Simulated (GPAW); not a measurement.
# AgAu (P4/mmm) in GPAW: further runs

The runs below take AgAu through single point, with LDA.

All numbers are computed with GPAW 26.7.0; they aren't measurements. Logs are shortened: lines on timing, memory, paths and dates and some standing lists are left out, and cuts for length are marked. The log counts tension as positive stress, the text compression.

## 1. Starting point

The structure is tetragonal, space group P4/mmm (No. 123). The conventional cell has a = 3.057 Å, b = 3.057 Å, c = 4.295 Å, α = 90.00°, β = 90.00°, γ = 90.00°. Ag (site symmetry 4/mmm) has 8 Au at 3.05 Å and 4 Ag at 3.06 Å as nearest neighbours. Au (site symmetry 4/mmm) has 8 Ag at 3.05 Å and 4 Au at 3.06 Å as nearest neighbours.

The cell was built by a generator and needn't be a form met in nature.

## 2. Single point, LDA

run.py reads:

```python
from ase.dft.bandgap import bandgap
from ase.io import read, write
from ase.units import GPa
from gpaw import GPAW, PW, setup_paths

setup_paths.insert(0, '.')

atoms = read('AgAu.xyz')

calc = GPAW(mode=PW(600),
            xc='LDA',
            kpts={'size': (9, 9, 6), 'gamma': True},
            occupations={'name': 'fermi-dirac', 'width': 0.05},
            nbands=27,
            convergence={'density': 1e-05, 'energy': 1e-05},
            maxiter=150,
            txt='gpaw.txt')
atoms.calc = calc
energy = atoms.get_potential_energy()
forces = atoms.get_forces()
stress = atoms.get_stress()
calc.write('gs.gpw')
write('result.traj', atoms)
print(f'Energy: {energy:.6f} eV')
print('Forces (eV/A):')
print(forces.round(4))
print('Stress (GPa):', (stress / GPa).round(3))
print('Fermi level:', round(calc.get_fermi_level(), 4), 'eV')
print(f'Gap: {bandgap(calc)[0]:.4f} eV, direct: {bandgap(calc, direct=True)[0]:.4f} eV')
```

AgAu.xyz reads:

```xyz
2
Lattice="3.0573803200 0.0000000000 0.0000000000 0.0000000000 3.0573803200 0.0000000000 0.0000000000 0.0000000000 4.2952929800" Properties=species:S:1:pos:R:3 pbc="T T T"
Ag     0.0000000000      0.0000000000      0.0000000000
Au     1.5286901600      1.5286901600      2.1476464900
```

Potentials or basis: PAW data sets generated in the run's folder for this functional, pw.

The run is started by

```console
$ gpaw-setup -f LDA Ag Au
$ OMP_NUM_THREADS=1 python run.py
```

gpaw.txt:

```text
__  _  _
 | _ |_)|_||  |
 |__||  | ||/\| - 26.7.0

Input parameters:
  mode=PW(ecut=600.0),
  convergence={'density': 1e-05, 'energy': 1e-05},
  kpts=MonkhorstPack(size=(9, 9, 6), gamma=True),
  maxiter=150,
  nbands=27,
  occupations=Occupations(name='fermi-dirac', width=0.05),
  xc=XC(name='LDA')

Diagonalizing LCAO Hamiltonian
Converting LCAO to pw mode
   .-------.
  /|       |
 * |       |
 | |  Au   |
 | |       |
 | .-------.
 |/       /
 Ag------*

Atoms  # Å, Bohr magnetons
|   | symbol |        x |        y |        z |    initial magnetic moments |
|---|--------|----------|----------|----------|-----------------------------|
| 0 |     Ag | 0.000000 | 0.000000 | 0.000000 | ( 0.0000,  0.0000,  0.0000) |
| 1 |     Au | 1.528690 | 1.528690 | 2.147646 | ( 0.0000,  0.0000,  0.0000) |

Unit cell  # Å
| periodic |        x |        y |        z |  lengths |    angles |
|----------|----------|----------|----------|----------|-----------|
|      yes | 3.057380 | 0.000000 | 0.000000 | 3.057380 | 90.000000 |
|      yes | 0.000000 | 3.057380 | 0.000000 | 3.057380 | 90.000000 |
|      yes | 0.000000 | 0.000000 | 4.295293 | 4.295293 | 90.000000 |

Number of symmetries: 16
Symmetry operations  # r_c * U_cc + t_c -> r_c
|    | kind |            matrix            |
|----|------|------------------------------|
|  0 |  E   |  1, 0, 0,  0, 1, 0,  0, 0, 1 |
|  1 |  σ   |  1, 0, 0,  0, 1, 0,  0, 0,-1 |
|  2 |  σ   |  1, 0, 0,  0,-1, 0,  0, 0, 1 |
|  3 |  C2  |  1, 0, 0,  0,-1, 0,  0, 0,-1 |
|  4 |  σ   |  0, 1, 0,  1, 0, 0,  0, 0, 1 |
|  5 |  C2  |  0, 1, 0,  1, 0, 0,  0, 0,-1 |
|  6 |  C4  |  0, 1, 0, -1, 0, 0,  0, 0, 1 |
|  7 |  S4  |  0, 1, 0, -1, 0, 0,  0, 0,-1 |
|  8 |  C4  |  0,-1, 0,  1, 0, 0,  0, 0, 1 |
|  9 |  S4  |  0,-1, 0,  1, 0, 0,  0, 0,-1 |
| 10 |  σ   |  0,-1, 0, -1, 0, 0,  0, 0, 1 |
| 11 |  C2  |  0,-1, 0, -1, 0, 0,  0, 0,-1 |
| 12 |  σ   | -1, 0, 0,  0, 1, 0,  0, 0, 1 |
| 13 |  C2  | -1, 0, 0,  0, 1, 0,  0, 0,-1 |
| 14 |  C2  | -1, 0, 0,  0,-1, 0,  0, 0, 1 |
| 15 |  i   | -1, 0, 0,  0,-1, 0,  0, 0,-1 |

BZ-sampling:
  Number of BZ points: 486
  Number of IBZ points: 60

  Monkhorst-Pack size: [9, 9, 6]
  Monkhorst-Pack shift: [0.0, 0.0, 0.08333333333333333]

K-points  # in reciprocal-cell coordinates
|     |                                coordinates |     weight |
|-----|--------------------------------------------|------------|
|   0 | (  0.00000000,   0.00000000,   0.00000000) | 0.00205761 |
|   1 | (  0.00000000,   0.00000000,   0.16666667) | 0.00411523 |
|   2 | (  0.00000000,   0.00000000,   0.33333333) | 0.00411523 |
|   3 | (  0.00000000,   0.00000000,   0.50000000) | 0.00205761 |
|   4 | (  0.11111111,   0.00000000,   0.00000000) | 0.00823045 |
|   5 | (  0.11111111,   0.00000000,   0.16666667) | 0.01646091 |
|   6 | (  0.11111111,   0.00000000,   0.33333333) | 0.01646091 |
|   7 | (  0.11111111,   0.00000000,   0.50000000) | 0.00823045 |
|   8 | (  0.11111111,   0.11111111,   0.00000000) | 0.00823045 |
|   9 | (  0.11111111,   0.11111111,   0.16666667) | 0.01646091 |
| ... |                                            |            |
|  59 | (  0.44444444,   0.44444444,   0.50000000) | 0.00823045 |

Plane wave coefficients: 1360
Cutoff: 600.0 eV

Spin-components: 1 (collinear spins)
Bands:           27
Projectors:      12
Spin-degeneracy: 2
Datatype:        complex128

Parallelization:
  kpt:    1
  domain: 1
  band:   1

Density:
  Valence electrons: 28.0
  Components: 1
  Grid points: [18 18 25]
  Charge: 0.0  # |e|

Potential:
  Grid points: [18 18 25]

species:
  Ag:
    name:    Silver
    Z:       47.0
    valence: 17
    core:    30
    charge:  0.0  # [|e|]
    compensation charges:
      type: gauss
      rc: 0.40  # [Å]
      lmax: 2
    cutoffs:
      filter: 2.35  # [Å]
      core: 2.19  # [Å]
    projectors
    | kind |    occ | energy [eV] | rcut [Å] |
    |------|--------|-------------|----------|
    |   5s |  1.000 |      -4.708 |    1.286 |
    |   4p |  6.000 |     -58.678 |    1.328 |
    |   5p |  0.000 |      -0.844 |    1.328 |
    |   4d | 10.000 |      -7.664 |    1.180 |
    |    s |        |      22.503 |    1.286 |
    |    d |        |      19.547 |    1.180 |

    Using partial waves for Ag as LCAO basis

  Au:
    name:    Gold
    Z:       79.0
    valence: 11
    core:    68
    charge:  0.0  # [|e|]
    compensation charges:
      type: gauss
      rc: 0.42  # [Å]
      lmax: 2
    cutoffs:
      filter: 2.33  # [Å]
      core: 2.81  # [Å]
    projectors
    | kind |    occ | energy [eV] | rcut [Å] |
    |------|--------|-------------|----------|
    |   6s |  1.000 |      -6.048 |    1.323 |
    |   6p |  0.000 |      -0.888 |    1.323 |
    |   5d | 10.000 |      -7.129 |    1.323 |
    |    s |        |      21.164 |    1.323 |
    |    p |        |      26.324 |    1.323 |
    |    d |        |      20.082 |    1.323 |

    Using partial waves for Au as LCAO basis

Reference energy: -660778.105174  # eV

eigensolver:
  PPCG
  Converge bands: occupied
  niter=2

density mixing:
  MSR1-Mixer
  Pratt-step length: 0.05
  Maximum mixing coefficient: 0.75
  Old densities: 10
  SVD Regularization: 0.005
  Good broyden scale: 1.0
  Trust region scale: 1.0
  Backstep threshold: 4.0
  History deletion threshold: 6.0
  Fourier metric: weight=20.0, sigma=0.015

occupation numbers:
  Fermi-Dirac:
    width: 0.0500  # eV

poisson solver:
  ecut: 4800.0  # eV

xc functional:
  name: None

convergence criteria:
- Maximum integral of absolute [dens]ity change: 1e-05 electrons / valence electron
- Maximum [total energy] change in last 3 cyles: 1e-05 eV / valence electron
- Maximum integral of absolute [eigenst]ate change: 4e-08 eV^2 / valence electron
maximum number of iterations: 150

SCF iterations
|iter     | |      energy | eigst |  dens |
|---------|-|-------------|-------|-------|
|iter:   1| |   -8.509894 | -0.55 |       |
|iter:   2| |   -8.364123 | -2.95 | -1.20 |
|iter:   3| |   -7.923414 | -2.18 | -1.26 |
|iter:   4| |   -7.916845 | -4.04 | -2.04 |
|iter:   5| |   -7.915349 | -4.72 | -2.39 |
|iter:   6| |   -7.914530 | -4.97 | -2.58 |
|iter:   7| |   -7.914517 | -6.47 | -3.49 |
|iter:   8| |   -7.914517c| -7.80c| -4.25 |
|iter:   9| |   -7.914517c| -7.87c| -4.80 |
|iter:  10| |   -7.914517c| -8.56c| -5.48c|

Converged in 10 steps
Energy contributions relative to reference atoms: (reference = -660778.105174)

Energy contributions:
  Kinetic:         -27.741506
  Coulomb:          22.425668
  Zero:              0.220395
  External:          0.000000
  Xc:               -2.815494
  Entropy:          -0.007162
  Spinorbit:         0.000000
  ----------------------------
  Free energy:      -7.918098
  Extrapolated:     -7.914517

dipole moment: (-9.550379, -9.550379, -13.417263)  # |e|*Ang

Fermi level: 6.363
Eigenvalues  # (at kpt = [0.000, 0.000, 0.000])
| band index |      eig [eV] | occ [0-2] |
|------------|---------------|-----------|
|          0 |       -48.410 |     2.000 |
|        ... |               |           |
|          6 |         2.326 |     2.000 |
|          7 |         2.326 |     2.000 |
|          8 |         2.367 |     2.000 |
|          9 |         3.165 |     2.000 |
|         10 |         3.324 |     2.000 |
|         11 |         4.188 |     2.000 |
[... 8 lines left out ...]
|         20 |        22.732 |     0.000 |
|         21 |        24.724 |     0.000 |
|        ... |               |           |
|         26 |        30.281 |     0.000 |

No gap
No difference between direct/indirect transitions

Forces  # eV/Ang
|       x |       y |       z |
|---------|---------|---------|
| 0.00000 | 0.00000 | 0.00000 |  # Ag   0
| 0.00000 | 0.00000 | 0.00000 |  # Au   1

Stress tensor  # eV/Ang^3
|        x |        y |        z |
|----------|----------|----------|
| 0.117210 | 0.000000 | 0.000000 |
| 0.000000 | 0.117210 | 0.000000 |
| 0.000000 | 0.000000 | 0.110725 |

# Writing to gs.gpw (mode='')
```

stdout:

```text
Energy: -7.914517 eV
Forces (eV/A):
[[0. 0. 0.]
 [0. 0. 0.]]
Stress (GPa): [18.779 18.779 17.74   0.     0.     0.   ]
Fermi level: 6.3626 eV
Gap: 0.0000 eV, direct: 0.0000 eV
```

It took 31 s on 1 thread of Intel Xeon Platinum 8488C (Sapphire Rapids), shared host; peak memory 0.19 GiB.

What came out:

* Free energy: -7.9181 eV
* Pressure: -18.4 GPa
* Band gap on the k mesh: none (metal or under the smearing width)

Caveat: with these Cu and Au data sets, volumes or pressures lay over 1.5 % or 2 GPa off other programs in two to four cells of ten. Spin-orbit coupling is left out, which matters for the levels of Au.

## 3. Single point, LDA

run.py, as its differences from that of step 2:

```diff
@@ -13,3 +13,4 @@
             occupations={'name': 'fermi-dirac', 'width': 0.05},
-            nbands=27,
+            setups={'Ag': 'jth', 'Au': 'jth'},
+            nbands=-13,
             convergence={'density': 1e-05, 'energy': 1e-05},
```

AgAu.xyz is that of step 2.

Potentials or basis: JTH PAW 2.0, LDA, pw.

The run is started by

```console
$ OMP_NUM_THREADS=1 python run.py
```

gpaw.txt:

```text
__  _  _
 | _ |_)|_||  |
 |__||  | ||/\| - 26.7.0

Input parameters:
  mode=PW(ecut=600.0),
  convergence={'density': 1e-05, 'energy': 1e-05},
  kpts=MonkhorstPack(size=(9, 9, 6), gamma=True),
  maxiter=150,
  nbands=-13,
  occupations=Occupations(name='fermi-dirac', width=0.05),
  setups={'Ag': 'jth', 'Au': 'jth'},
  xc=XC(name='LDA')

Diagonalizing LCAO Hamiltonian
Converting LCAO to pw mode
   .-------.
  /|       |
 * |       |
 | |  Au   |
 | |       |
 | .-------.
 |/       /
 Ag------*

Atoms  # Å, Bohr magnetons
|   | symbol |        x |        y |        z |    initial magnetic moments |
|---|--------|----------|----------|----------|-----------------------------|
| 0 |     Ag | 0.000000 | 0.000000 | 0.000000 | ( 0.0000,  0.0000,  0.0000) |
| 1 |     Au | 1.528690 | 1.528690 | 2.147646 | ( 0.0000,  0.0000,  0.0000) |

Unit cell  # Å
| periodic |        x |        y |        z |  lengths |    angles |
[... 168 lines left out ...]
|iter:   8| |   -7.516356c| -7.13 | -3.77 |
|iter:   9| |   -7.516356c| -7.64c| -4.91 |
|iter:  10| |   -7.516356c| -8.59c| -5.54c|

Converged in 10 steps
Energy contributions relative to reference atoms: (reference = -661576.800570)

Energy contributions:
  Kinetic:         -35.874104
  Coulomb:          30.728192
  Zero:              0.122485
  External:          0.000000
  Xc:               -2.489302
  Entropy:          -0.007255
  Spinorbit:         0.000000
  ----------------------------
  Free energy:      -7.519984
  Extrapolated:     -7.516356

dipole moment: (-26.041975, -26.041975, -36.586195)  # |e|*Ang

Fermi level: 4.680
Eigenvalues  # (at kpt = [0.000, 0.000, 0.000])
| band index |      eig [eV] | occ [0-2] |
|------------|---------------|-----------|
|          0 |        -2.878 |     2.000 |
|        ... |               |           |
|          3 |         0.644 |     2.000 |
|          4 |         0.644 |     2.000 |
|          5 |         0.691 |     2.000 |
|          6 |         1.469 |     2.000 |
|          7 |         1.644 |     2.000 |
|          8 |         2.524 |     2.000 |
[... 8 lines left out ...]
|         17 |        21.075 |     0.000 |
|         18 |        22.892 |     0.000 |
|        ... |               |           |
|         23 |        28.671 |     0.000 |

No gap
No difference between direct/indirect transitions

Forces  # eV/Ang
|        x |        y |       z |
|----------|----------|---------|
| -0.00000 | -0.00000 | 0.00000 |  # Ag   0
|  0.00000 |  0.00000 | 0.00000 |  # Au   1

Stress tensor  # eV/Ang^3
|        x |        y |        z |
|----------|----------|----------|
| 0.122182 | 0.000000 | 0.000000 |
| 0.000000 | 0.122182 | 0.000000 |
| 0.000000 | 0.000000 | 0.115143 |

# Writing to gs.gpw (mode='')
```

stdout:

```text
Energy: -7.516356 eV
Forces (eV/A):
[[-0. -0.  0.]
 [ 0.  0.  0.]]
Stress (GPa): [19.576 19.576 18.448  0.     0.     0.   ]
Fermi level: 4.6796 eV
Gap: 0.0000 eV, direct: 0.0000 eV
```

It took 25 s on 1 thread of Intel Xeon Platinum 8488C (Sapphire Rapids), shared host; peak memory 0.19 GiB.

What came out:

```yaml
Free_energy: -7.5200 eV
Pressure: -19.2 GPa
Band_gap_on_the_k_mesh: none (metal or under the smearing width)
```

Caveat: the program truncates these outside data sets. The run has no spin-orbit coupling, so splittings on Au are missing.

(Continued in part 2 of 2.)
